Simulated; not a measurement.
Method: DFT PBE, scalar-relativistic, plane waves, PAW. Plane waves to 420 eV, a 12×12×12 mesh through Γ for the 3-atom cell and 0.10 eV Gaussian smearing; no spin polarisation.

Energies over the elements count from the elements' standard structures at the same level (N₂ as a molecule), with no fitted energy shifts.

Question: Suggest a trial structure for a hexagonal metal made of Ca, Ge and N, with a formation energy near −0.15 eV/atom and about 20 Å³ per atom, in a cell of 3 atoms.

Answer: CaGeN, space group P-6m2 (No. 187). Ca has 3 N at 2.37 Å and 6 Ge at 3.15 Å; around Ge lie 2 N at 2.07 Å and 6 Ca at 3.15 Å; N has 2 Ge at 2.07 Å and 3 Ca at 2.37 Å.

```
Ca Ge N
1.0
     4.10620    0.00000    0.00000
    -2.05310    3.55608    0.00000
     0.00000    0.00000    4.13984
Ca Ge N
1 1 1
Direct
  0.00000 0.00000 0.50000
  0.66667 0.33333 0.00000
  0.66667 0.33333 0.50000
```

| Property | Result |
| --- | --- |
| Volume per atom | 20.15 Å³ |
| Density | 3.48 g/cm³ |
| Energy over the elements | −0.15 eV/atom |
| Gap on the 12×12×12 mesh of the 3-atom cell | 0 eV (a metal) |

The cell was found from a structure generator's guess, not taken from experiment. Other answers may fit too; this one was computed.

An odd number of electrons in the primitive cell allows no gap without spin; a larger cell or a magnetic state could open one. A structure relaxed within its symmetry needn't be a true minimum.

Wall-clock times with 3 atoms in the input, where recorded: PBE single point, 3 s; PBE cell relaxation (2 runs), 24 to 76 s each. They ran on one thread of AMD EPYC 7R43 (Zen 3). Launch command: `dft run input.yaml --threads 1 --pin off --max-ram 2560MiB --backend cpu --events-out ev --progress --plain --runs-dir out`. This isn't a like-for-like benchmark. The hosts were shared with other jobs. The program was a development build.
